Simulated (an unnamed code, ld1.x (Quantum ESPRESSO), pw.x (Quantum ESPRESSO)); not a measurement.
**cobalt: does the PAW potential hold in the solid?**

ld1.x (Quantum ESPRESSO) 7.5 input, shortened:

```
&input
   title='Co', zed=27., rel=1, dft='PBESOL', iswitch=3,
   config='[Ar] 3d7 4s0 4p0'
 /
 &inputp
   pseudotype=3, lpaw=.true., tm=.true., lloc=-1, rcloc=1.00,
   nlcc=.false.,
   which_augfun='PSQ', rmatch_augfun_nc=.true.
 /
6
3S  1  0   2.00   0.00  1.05  1.15  0.0
4S  2  0   0.00   0.00  1.05  1.15  0.0
3P  2  1   6.00   0.00  1.25  1.65  0.0
4P  3  1   0.00   0.00  1.25  1.65  0.0
3D  3  2   7.00   0.00  1.15  1.35  0.0
3D  3  2   0.00  -1.50  1.15  1.35  0.0
 &test
   configts(1)='3s2 3p6 3d7 4s0 4p0'
 /
```

Atomic tests: largest excitation error: -28 meV (all-electron minus pseudo) for 3s1 3p6 3d7 4s2 4p0, out of 7 test configurations; lowest eigenvalue of the overlap operator: -0.05 (s channel); it is negative, so in a basis up to 400 Ry S is not positive definite; density cutoff estimated by the generator: 323 Ry.

Crystal test: fcc Co in pw.x 7.5, no spin, 16³ k-points, Fermi–Dirac smearing 0.01 Ry, cutoffs 120/900 Ry. The lattice is a test structure that the element need not adopt, and mesh and smearing are coarse. Spin polarisation and strong correlation are left out, which matters for this element.

pw.x input:

```
&control
  calculation='scf', prefix='x', pseudo_dir='./', outdir='./tmp', tstress=.true., disk_io='low'
/
&system
  ibrav=0, nat=1, ntyp=1, ecutwfc=120, ecutrho=900, nbnd=17,
  occupations='smearing', smearing='fd', degauss=0.01
/
&electrons
  conv_thr=1e-09, mixing_beta=0.4, electron_maxstep=70
/
ATOMIC_SPECIES
Co 1.0 Co.UPF
CELL_PARAMETERS angstrom
  0.00000000 1.70666358 1.70666358
  1.70666358 0.00000000 1.70666358
  1.70666358 1.70666358 0.00000000
ATOMIC_POSITIONS crystal
Co 0.0000 0.0000 0.0000
K_POINTS automatic
16 16 16 0 0 0
```

```bash
pw.x < Co.scf.in > Co.scf.out
```

Task: How does the run end?

Result: Failed (cdiaghg: S matrix not positive definite). The atomic test gives a lowest overlap eigenvalue of -0.05 in the s channel. The ghost test of this file was not conclusive. Its overlap operator is not positive definite. The log shows:

```
Message from routine setup:
     using ibrav=0 with symmetry is DISCOURAGED, use correct ibrav instead
     lattice parameter (alat)  =       4.5610  a.u.
     unit-cell volume          =      67.0919 (a.u.)^3
     number of electrons       =        17.00
     number of Kohn-Sham states=           17
     kinetic-energy cutoff     =     120.0000  Ry
     charge density cutoff     =     900.0000  Ry
     scf convergence threshold =      1.0E-09
     Exchange-correlation= SLA  PW   PSX  PSC
     number of k points=   145  Fermi-Dirac smearing, width (Ry)=  0.0100
     iteration #  1     ecut=   120.00 Ry     beta= 0.40
     total energy              =    -368.37926147 Ry
     estimated scf accuracy    <      22.58453963 Ry
     iteration #  2     ecut=   120.00 Ry     beta= 0.40
     total energy              =    -373.49603589 Ry
     estimated scf accuracy    <       3.60385529 Ry
     iteration #  3     ecut=   120.00 Ry     beta= 0.40
     total energy              =    -374.20096451 Ry
     estimated scf accuracy    <       0.13684127 Ry
     iteration #  4     ecut=   120.00 Ry     beta= 0.40
     total energy              =    -374.25284243 Ry
     estimated scf accuracy    <       0.05223427 Ry
     iteration #  5     ecut=   120.00 Ry     beta= 0.40
     total energy              =    -374.25532762 Ry
     estimated scf accuracy    <       0.01101068 Ry
     iteration #  6     ecut=   120.00 Ry     beta= 0.40
     Error in routine cdiaghg (40):
     S matrix not positive definite
```
